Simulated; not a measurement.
What strain does to HfSSe (Janus 2H monolayer)

A free-standing Janus 2H monolayer of HfSSe, relaxed with r2SCAN in a plane-wave code. The sheet's in-plane cell has a = 3.605 Å, b = 3.605 Å (γ = 120.0°), and its outermost atoms lie 3.21 Å apart along the normal. Hf is surrounded by 3 S at 2.56 Å and 3 Se at 2.70 Å; S is surrounded by 3 Hf at 2.56 Å; Se is surrounded by 3 Hf at 2.70 Å.

The axes x, y and z are those of this cell:
```
Hf S Se
1.0
     3.60462    0.00000    0.00000
    -1.80231    3.12169    0.00000
     0.00000    0.00000   31.12699
Hf S Se
1 1 1
Cartesian
  0.0000 2.0811 9.0730
  1.8023 1.0406 10.5704
  1.8023 1.0406 7.3566
```
Periodic in the plane only; c spans the vacuum.

Unstrained: PBE gives an indirect gap of 0.967 eV, from Γ–K (0.34 of the way from Γ) to Γ–M (0.82 of the way from Γ); the least direct gap is 1.268 eV at Γ–M (0.80 of the way from Γ). With r2SCAN the valence top lies at Γ–K (0.34 of the way from Γ) and the conduction bottom at Γ–M (0.83 of the way from Γ), 1.286 eV higher; the smallest vertical gap, at Γ–M (0.80 of the way from Γ), is 1.598 eV. The HSE06 gap is indirect, 1.746 eV (Γ–K (0.34 of the way from Γ) to M), below the direct gap of 2.092 eV at Γ–M (0.82 of the way from Γ). Meshes: PBE 12×12×1, r2SCAN 12×12×1, HSE06 6×6×1. Strains are changes of length per length. After each strain the atoms were relaxed again with r2SCAN within the symmetry that the strain leaves, so tilts or polar shifts that break it weren't tested; points keep the names that they have in the unstrained zone. Note: simulated data, non-magnetic, for a generated structure that need not be the stable one.

Changes of the least gap in eV (an overlap counts as a negative gap):
```
                 strain  area change (%)  space group     PBE  r2SCAN   HSE06  energy rise, r2SCAN (meV/atom)
in-plane biaxial +1.0 %             +2.0            –  +0.003       –  +0.012                               –
in-plane biaxial -2.5 %             -4.9            –  -0.180       –  -0.277                               –
uniaxial -1.0 % along y             -1.0            –  -0.019       –  -0.085                               –
uniaxial +0.5 % along x             +0.5            –  -0.004       –  -0.002                               –
```

In-plane biaxial +1.0 %. HSE06: the gap goes from 1.746 to 1.758 eV (+0.012 eV); the edges go from Γ–K (0.34) → M to Γ–K (0.36) → M. Stress change with PBE, compression positive: xx -1.14, yy -1.14 N/m.

In-plane biaxial -2.5 %. HSE06: the gap goes from 1.746 to 1.469 eV (-0.277 eV); the edges go from Γ–K (0.34) → M to Γ → Γ–M (0.81). Stress change with PBE, compression positive: xx +3.22, yy +3.22 N/m.

Uniaxial -1.0 % along y, other directions held. HSE06: the gap goes from 1.746 to 1.661 eV (-0.085 eV); the edges go from Γ–K (0.34) → M to Γ → M. Stress change with PBE, compression positive: xx +0.33, yy +0.88 N/m.

Uniaxial +0.5 % along x, other directions held. HSE06: the gap goes from 1.746 to 1.744 eV (-0.002 eV); the edges go from Γ–K (0.34) → M to Γ–K (0.36) → M. Stress change with PBE, compression positive: xx -0.43, yy -0.16 N/m.

Spin-orbit coupling is left out, which matters wherever the heavy atoms make up the band edges.

Where an edge lies off the special points, it is a point of the mesh or the k point where a search put PBE's edge or least direct gap, reused for the other functionals, whose own edges may lie a little apart.

The meshes of the hybrids are coarse, so their gaps aren't converged to the digits shown.

Wall time of the runs with 3 atoms in the input: PBE single point (5 runs), 8.3 to 24 s each on 2 threads; r2SCAN single point, 21 s on 2 threads; HSE06 single point (5 runs), 34 to 89 s each on one NVIDIA H100 GPU, with 2 threads. They ran on 2 threads of AMD EPYC 7R13 (Zen 3), plus one NVIDIA H100 GPU for 5 of the runs. Each time covers all that its run computed. The hosts were shared, so the times are rough. The program was a development build.
